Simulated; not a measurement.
An ordered 4-atom cell of SrHfN2 on the wurtzite lattice (P3m1), relaxed with r2SCAN: 4 runs, each a construction of maximally localised Wannier functions. It is trigonal, P3m1 (No. 156); a = 3.683 Å, c = 6.212 Å in the conventional setting, 18.24 Å³ an atom. Sr is surrounded by 4 N at 2.37–2.74 Å; Hf is surrounded by 4 N at 1.91–2.19 Å; N is surrounded by 3 Hf at 2.19 Å and 1 Sr at 2.74 Å; N is surrounded by 1 Hf at 1.91 Å and 3 Sr at 2.37 Å. The calculation is spin-unpolarised, and the structure need not be a phase that has been made.

```
CELL_PARAMETERS angstrom
3.68264 0.00000 0.00000
-1.84132 3.18926 0.00000
0.00000 0.00000 6.21177
ATOMIC_POSITIONS crystal
Sr 0.33333 0.66667 0.98783
Hf 0.66667 0.33333 0.51303
N 0.33333 0.66667 0.42932
N 0.66667 0.33333 0.81982
```

Windows count from the top of the filled bands; a dash means that no such window was set (without an outer window there is no disentanglement).

```csv
functional,SCF mesh,trial orbitals,functions,mesh,window (eV),frozen (eV),Ω total (Å²),Ω invariant (Å²),largest spread (Å²),least projectability,"interpolation miss of the model's filled bands (eV, to the nearest computed level)"
PBE,6×6×4,N p,6,6×6×4,–,–,12.25,11.87,2.16,0.77,0.005
r2SCAN,6×6×4,"N s, N p",8,6×6×4,–,–,13.96,12.60,2.04,0.68,0.004
r2SCAN,6×6×4,N p,6,6×6×4,–,–,11.85,11.51,2.08,0.78,0.005
HSE06,6×6×4,N p,6,6×6×4,–,–,11.55,11.27,2.03,0.79,–
```

A dash in the last column means that the miss wasn't evaluated.

Spin-orbit coupling is left out.

Timing: 4 timed runs behind this (inputs of 4 atoms) needed 5.3 s to 3.7 min of wall time each, on 4 threads of Arm Neoverse V1. Launch command: `dft run input.yaml --threads 4 --pin off --max-ram 3686MiB --backend cpu --events-out ev --progress --plain --runs-dir out`. The hosts were shared with other jobs. The program was a development build.
